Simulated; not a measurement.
**Structure relaxation of ZnGe**

All numbers below come from an electronic-structure code, DFT PBE, scalar-relativistic, plane waves, PAW. Cutoff 420 eV, Γ-centred k mesh, Gaussian smearing, no spin polarisation in the final step.

The start puts ZnGe on the caesium chloride structure type (Pm-3m, No. 221), with Zn in place of Cs, Ge in place of Cl, at a guessed volume.

```yaml
crystal:
  lattice:
    - [3.19677, 0.00000, 0.00000]
    - [0.00000, 3.19677, 0.00000]
    - [0.00000, 0.00000, 3.19677]
  atoms:
    - { symbol: Zn, position: [0.00000, 0.00000, 0.00000] }
    - { symbol: Ge, position: [0.50000, 0.50000, 0.50000] }
```

Cell and atoms relax at zero pressure; the relaxation can't lower the symmetry of the start. After a coarse first stage the cell is made exact in the group found at 0.06 Å.

Formation energies are uncorrected and refer to the elements' standard structures at the same level.

Q: Describe the relaxed structure.

A: It keeps Pm-3m (No. 221). The result has the caesium chloride structure. Conventional cell: a = 3.288 Å. Zn has 8 Ge at 2.85 Å and 6 Zn at 3.29 Å; Ge is coordinated by 8 Zn at 2.85 Å and 6 Ge at 3.29 Å.

```cif
data_structure
_symmetry_space_group_name_H-M 'Pm-3m'
_symmetry_Int_Tables_number 221
_cell_length_a 3.2883
_cell_length_b 3.2883
_cell_length_c 3.2883
_cell_angle_alpha 90.000
_cell_angle_beta 90.000
_cell_angle_gamma 90.000
_cell_volume 35.56
loop_
_atom_site_label
_atom_site_type_symbol
_atom_site_symmetry_multiplicity
_atom_site_Wyckoff_symbol
_atom_site_fract_x
_atom_site_fract_y
_atom_site_fract_z
_atom_site_occupancy
Zn1 Zn 1 a 0.00000 0.00000 0.00000 1
Ge1 Ge 1 b 0.50000 0.50000 0.50000 1
```

Q: What are its volume, energy, density and gap?

A: The volume per atom is 17.78 Å³. The density is 6.45 g/cm³ and the energy over the elements is 0.24 eV/atom. The gap on the 16×16×16 mesh is 0 eV (a metal).

The final run used a 16×16×16 mesh on its 2-atom cell and 0.10 eV smearing. For metals, differences of a few meV/atom aren't resolved. A structure relaxed within its symmetry needn't be a true minimum. The steps took roughly 27 core-seconds in all.

Cost: 3 runs of about 0.45 core-minutes in all, on Arm Neoverse V2 (shared hosts).